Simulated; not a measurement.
Two states of LiVO$_{2}$

```
O Li V
1.0
     1.47310    2.55149    0.00000
     4.41931   -2.55149    0.00000
     0.00000   -1.70099    4.88533
O Li V
4 2 2
Direct
  0.36240 0.87920 0.72480
  0.86240 0.37920 0.72480
  0.13760 0.62080 0.27520
  0.63760 0.12080 0.27520
  0.00000 0.00000 0.00000
  0.50000 0.50000 0.00000
  0.25000 0.25000 0.50000
  0.75000 0.75000 0.50000
```

Single point with r2SCAN, with U_eff = 3.95 eV on V d (atomic projectors). Cutoff 500 eV, PAW datasets, 6×4×6 Γ-centred k mesh, fermi-dirac filling (width 0.0218 eV).

State A: V7 up, V8 up (collinear spin). State B: V7 down, V8 up (collinear spin).

Which state is lower, and how do they differ?

State B is lower by 6.2 meV an atom at zero smearing.

```csv
state,free energy (meV/atom),largest moment in a small sphere (μB),net moment (μB/cell),gap on mesh (eV),pressure (GPa),largest force (eV/Å)
A,6.2,1.59,4.00,2.55,5.2,0.55
B,0.0,1.56,0.00,2.59,4.7,0.64
```

Origin: a known structure type with other elements, at an estimated volume, so it need not be a known compound.

Run times: of two timed runs behind this (inputs of 8 atoms), the shorter took 90 s of wall time and the longer 1.7 min, on one thread (processor not recorded). The program was a development build.
